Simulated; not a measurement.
## MgBeS3: rattling a relaxed structure

The cell was found from a structure generator's guess, not taken from experiment.

Computed with an electronic-structure code, DFT PBE, scalar-relativistic, plane waves, PAW. Settings: cutoff 420 eV, Γ-centred mesh 8×6×6 on the computed 5-atom cell, Gaussian smearing of 0.02 eV; no spin polarisation.

The cell below (5 atoms, space group Cm (No. 8) when read loosely, P1 at 0.01 Å) is relaxed within its symmetry.

```
Mg Be S
1.0
     3.55033    0.91043   -0.17367
     0.71115    4.62437   -0.19613
    -1.32182   -1.08547    5.98265
Mg Be S
1 1 3
Direct
  0.57846 0.45373 0.43119
  0.05748 0.05866 0.99756
  0.24720 0.02555 0.33876
  0.13958 0.65082 0.75125
  0.41728 0.31124 0.97124
```

For the test a repeat of it with 10 atoms (edges 3.67, 6.22, 8.61 Å) was strained at random (σ = 1.5 % a component), the atoms were moved at random (σ = 0.10 Å), and all was relaxed again on a coarse 4×2×2 mesh (in the run’s order of axes) with 0.10 eV smearing, with no symmetry imposed.

Q: Is the structure stable against such a distortion?

A: It returns, within 1 meV/atom of the unmoved cell on that mesh and with the same symmetry when read at 0.1 Å (P1 at 0.01 Å, so small strains and shifts remain). No instability shows in this cell; modes of other wave vectors, which need another repeat, aren't tested.

Wall times, where recorded: PBE single point (10 atoms), 4.8 s; PBE cell relaxation (2 runs, 5 to 10 atoms), 38 s each. They ran on one thread of Intel Xeon Platinum 8488C (Sapphire Rapids). The times give a sense of scale, and aren't a controlled comparison. The hosts were shared, and the program was a development build.
